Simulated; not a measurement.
# Polymorphs of La₄TaRh

Method: DFT PBE, scalar-relativistic, plane waves, PAW. All cells share a 420 eV cutoff and Γ-centred k meshes spaced at most about 0.3 Å⁻¹ (about 0.25 or finer for metals, 2π included). No spin polarisation.

Formation energies are uncorrected and refer to the elements' standard structures at the same level.

These are static total energies at zero pressure. Only the structures computed here compete, so a lower one can exist. These runs have no spin–orbit coupling, which can matter for Ta.

Invented guesses were relaxed alike, and ends that match in structure were merged. ΔE counts from the first row. Coordination counts all near atoms (those within 1.25 times the shortest distance at each site; a plus sign parts nearer from farther groups; a slash parts the counts of unlike sites). The ends were matched against large subsets of the Crystallography Open Database and the Materials Project, so a missing match doesn't prove that a structure is unreported.

```csv
#,reached from,type and space group,atoms,Å³/atom,coordination,ΔE (meV/atom),gap on mesh (eV),in databases
1,"LiYGa4 type (P-6m2), changed on relaxing",P6/mmm (No. 191),6,25.4,"La 5+6, Ta 2+12, Rh 2+12",0,0.00,no match
2,SmSiNi4 type (Cmmm),Cmmm (No. 65),6,30.5,"La 2/4, Ta 2, Rh 4+4",37,0.00,no match
3,random cell,P-43m (No. 215),6,38.2,"La 2, Ta 4, Rh 4",253,0.00,no match
4,random cell,I4/mmm (No. 139),6,39.0,"La 1, Ta 2+4, Rh 2",362,0.00,no match
5,Be4AlNi type (F-43m),F-43m (No. 216),6,27.9,"La 6+6, Ta 16, Rh 16",643,0.00,no match
```

The lowest: Space group P6/mmm (No. 191), hexagonal, a = 5.399 Å, c = 6.026 Å. La has 5 La at 2.95–3.12 Å, 3 Ta at 3.45 Å, 3 Rh at 3.48 Å and 6 La at 4.29–4.38 Å; around Ta lie 2 Rh at 3.01 Å and 12 La at 3.45 Å; Rh has 2 Ta at 3.01 Å and 12 La at 3.48 Å. Its energy over the elements is +0.30 eV/atom. The separate elements lie lower, so it is unstable against them. An observed structure of this formula, if there is one, may be missing.

```cif
data_structure
_symmetry_space_group_name_H-M 'P6/mmm'
_symmetry_Int_Tables_number 191
_cell_length_a 5.3994
_cell_length_b 5.3994
_cell_length_c 6.0265
_cell_angle_alpha 90.000
_cell_angle_beta 90.000
_cell_angle_gamma 120.000
_cell_volume 152.15
loop_
_atom_site_label
_atom_site_type_symbol
_atom_site_symmetry_multiplicity
_atom_site_Wyckoff_symbol
_atom_site_fract_x
_atom_site_fract_y
_atom_site_fract_z
_atom_site_occupancy
La1 La 4 h 0.66667 0.33333 0.25512 1
Ta1 Ta 1 b 0.00000 0.00000 0.50000 1
Rh1 Rh 1 a 0.00000 0.00000 0.00000 1
```

The second: Space group Cmmm (No. 65), orthorhombic, a = 7.316 Å, b = 8.532 Å, c = 5.869 Å. La on a site of symmetry m2m has 1 Ta at 2.77 Å, 1 La at 3.00 Å, 2 Rh at 3.30 Å, 4 La at 3.52 Å, 2 La at 3.87 Å and 2 Ta at 3.95 Å; La on a site of symmetry 2/m has 2 Rh at 2.81 Å, 6 La at 3.52–3.66 Å, 4 Ta at 4.06 Å and 2 La at 4.27 Å; around Ta lie 2 La at 2.77 Å and 12 La at 3.95–4.06 Å; Rh is surrounded by 4 La at 2.81 Å and 4 La at 3.30 Å. Counting all near atoms, the first has La 5+6, Ta 2+12, Rh 2+12 and the second has La 2/4, Ta 2, Rh 4+4. Cells relaxed within their symmetry can be saddle points.

```
CELL_PARAMETERS angstrom
3.65792 -4.26601 0.00000
3.65792 4.26601 0.00000
0.00000 0.00000 5.86917
ATOMIC_POSITIONS crystal
La 0.32436 0.67564 0.00000
La 0.67564 0.32436 0.00000
La 0.50000 0.00000 0.50000
La 0.00000 0.50000 0.50000
Ta 0.00000 0.00000 0.00000
Rh 0.50000 0.50000 0.50000
```

Some candidate types were left out of the draw beforehand, so a known form may be missing.
